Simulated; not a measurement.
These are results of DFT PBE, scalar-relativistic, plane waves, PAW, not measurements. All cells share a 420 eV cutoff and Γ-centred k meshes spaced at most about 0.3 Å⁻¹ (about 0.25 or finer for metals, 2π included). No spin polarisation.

Temperature and zero-point effects are left out.

Question: Order these relaxed structures of Sr2Pb3WC2 by energy, lowest first, with the energy over the lowest of them.
1.

```xyz
8
Lattice="5.3518 0.0000 0.0000 -2.6759 4.6348 0.0000 0.0000 0.0000 8.3027" Properties=species:S:1:pos:R:3 pbc="T T T"
Sr    0.0000    3.0899    2.8128
Sr    2.6759    1.5449    2.8128
Pb    0.0000    3.0899    6.0688
Pb    2.6759    1.5449    6.0688
Pb    0.0000    0.0000    7.9285
W     0.0000    0.0000    5.0435
C     0.0000    0.0000    1.7872
C     0.0000    0.0000    3.1442
```

2.

```xyz
8
Lattice="5.3598 0.0000 0.0000 0.0000 5.2855 0.0000 -1.7439 0.0000 7.6624" Properties=species:S:1:pos:R:3 pbc="T T T"
Sr   -0.0531    0.0000    5.5859
Sr    3.5539    0.0000    1.6781
Pb    3.3202    2.6428    4.5710
Pb    1.4721    2.6428    7.1700
Pb    0.6171    2.6428    2.9782
W     0.4872    2.6428    0.0776
C     0.7250    0.6526    0.4630
C     0.7250    4.6329    0.4630
```

3.

```xyz
8
Lattice="6.7434 0.0000 0.0000 -3.3717 5.8399 0.0000 0.0000 0.0000 5.5151" Properties=species:S:1:pos:R:3 pbc="T T T"
Sr    0.0000    3.8933    2.7575
Sr    3.3717    1.9466    2.7575
Pb    2.8941    0.0000    0.0000
Pb   -1.4471    2.5064    0.0000
Pb    1.9246    3.3335    0.0000
W     0.0000    0.0000    0.0000
C     0.0000    0.0000    3.4079
C     0.0000    0.0000    2.1071
```

4.

```xyz
8
Lattice="6.4995 0.0000 0.0000 -3.2497 5.6287 0.0000 0.0000 0.0000 5.5592" Properties=species:S:1:pos:R:3 pbc="T T T"
Sr    0.0000    3.7525    2.7796
Sr    3.2497    1.8762    2.7796
Pb    3.2497    0.0000    0.0000
Pb   -1.6249    2.8144    0.0000
Pb    1.6249    2.8144    0.0000
W     0.0000    0.0000    0.0000
C     0.0000    0.0000    3.4375
C     0.0000    0.0000    2.1216
```

Answer: 2 (0 meV/atom), 3 (381 meV/atom), 4 (395 meV/atom), 1 (559 meV/atom). Forms: cell 2 Pm; cell 3 P-62m; cell 4 P6/mmm; cell 1 P6mm. Counting Pb, Sr or W atoms around C (for each partner element, those within 1.25 times its shortest distance or 1.15 times the sum of covalent radii, where it is the nearest in units of that sum or under 1.3; a plus sign parts groups by distance over the sum of covalent radii): cell 2 has C 1+3; cell 3 has C 1; cell 4 has C 1; cell 1 has C 1+6. Cell 2 holds C–C pairs (shortest 1.31 Å); cell 3 holds C–C pairs (shortest 1.30 Å); cell 4 holds C–C pairs (shortest 1.32 Å); cell 1 holds C–C pairs (shortest 1.36 Å). Origin: cell 1, cell 3 and cell 4, invented; cell 2, invented, then shaken at random and relaxed again. Even the lowest of the cells shown lies +0.12 eV/atom against the elements.

The k mesh leaves some 4 meV/atom of noise in the energy of each metallic cell. These runs have no spin–orbit coupling, which can matter for Pb and W. Cells relaxed within their symmetry can be saddle points. Some candidate types were left out of the draw beforehand, so a known form may be missing.
